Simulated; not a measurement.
Consider a crystal of In₂TeS in space group P6/mmm (No. 191), with In on 2e; Te on 1a; S on 1b.

Computed with an electronic-structure code, DFT PBE, scalar-relativistic, plane waves, PAW. Cutoff 420 eV, Γ-centred mesh, Gaussian smearing, no spin polarisation.

Energies over the elements count from the elements' standard structures at the same level, with no fitted energy shifts.

**Question.** Give the relaxed lattice parameters and positions.

**Answer.**

Space group P6/mmm (No. 191). a = 3.212 Å, b = 3.212 Å, c = 11.806 Å, α = 90.00°, β = 90.00°, γ = 120.00°
```csv
atom,site,symmetry,x,y,z
In,2e,6mm,0.0000,0.0000,0.2774
Te,1a,6/mmm,0.0000,0.0000,0.0000
S,1b,6/mmm,0.0000,0.0000,0.5000
```

Around In lie 1 S at 2.63 Å, 6 In at 3.21 Å and 1 Te at 3.28 Å; Te is surrounded by 6 Te at 3.21 Å and 2 In at 3.28 Å; S is surrounded by 2 In at 2.63 Å and 6 S at 3.21 Å. Another local minimum with the same sites may exist.

**Question.** And its energy and gap?

**Answer.** The formation energy is +0.14 eV/atom. The gap on the 18×18×4 mesh of the 4-atom cell is 0 eV (a metal). A positive value: parting into the elements would lower its energy.

The last run used Gaussian smearing of 0.10 eV. These runs have no spin–orbit coupling, which can matter for Te. The reference forms of S and Te are held partly by dispersion forces, which this level lacks. A structure relaxed within its symmetry needn't be a true minimum. Another cell of In2TeS relaxed alike, in P4/mmm, lies 0.43 eV/atom lower, so this cell isn't the stable form at this level.

Wall time of the runs with 4 atoms in the input, where recorded: PBE single point, 1.4 s; PBE cell relaxation (3 runs), 27 to 51 s each. They ran on one thread of AMD EPYC 9R45 (Zen 5). Launch command: `dft run input.yaml --threads 1 --pin off --max-ram 2560MiB --backend cpu --events-out ev --progress --plain --runs-dir out`. The times give a sense of scale, and aren't a controlled comparison. The hosts were shared with other jobs. The program was a development build.
